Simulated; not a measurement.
The calculation used DFT PBE, scalar-relativistic, plane waves, PAW. All cells share a 420 eV cutoff and Γ-centred k meshes spaced at most about 0.3 Å⁻¹ (about 0.25 or finer for metals, 2π included). No spin polarisation.

Temperature and zero-point effects are left out.

Compare these two cells of SbS3, each relaxed at this level.

A. Space group P4/mmm (No. 123), tetragonal, a = 4.669 Å, c = 3.449 Å. Sb has 8 S at 2.90 Å, 4 S at 3.30 Å and 2 Sb at 3.45 Å; S on a site of symmetry 4/mmm is surrounded by 8 S at 2.90 Å, 4 Sb at 3.30 Å and 2 S at 3.45 Å; S on a site of symmetry mmm is surrounded by 4 S at 2.90 Å, 4 Sb at 2.90 Å and 6 S at 3.30–3.45 Å.

B. Space group Im-3m (No. 229), cubic, a = 5.508 Å. Sb has 6 S at 2.75 Å; around S lie 2 Sb at 2.75 Å and 4 S at 2.75 Å.

Task: Which would you expect to be lower, and how large is the difference?

Result: B is lower, by 0.34 eV/atom. A has Sb and S ordered on bcc sites, space group P4/mmm (No. 123), 18.8 Å³/atom and no gap on its mesh; B has space group Im-3m (No. 229), 20.9 Å³/atom and no gap. Counting S atoms around Sb (those within 1.25 times the shortest such distance or 1.15 times the sum of covalent radii, 1.27 where that leaves under three; a plus sign parts nearer from farther groups; the shortest distance is added where it exceeds 1.18 times the sum of covalent radii), A has Sb 8+4 from 2.9 Å and B has Sb 6. The lower one is the more open, so pressure narrows the difference. Even the lower one lies +0.28 eV/atom against the reference forms of the elements (uncorrected), so neither is stable at this level. Both come from invented guesses.

These runs have no spin–orbit coupling, which can matter for Sb. In P4/mmm, Im-3m an odd number of electrons in the primitive cell allows no gap without spin; a larger cell or a magnetic state could open one. Cells relaxed within their symmetry can be saddle points.
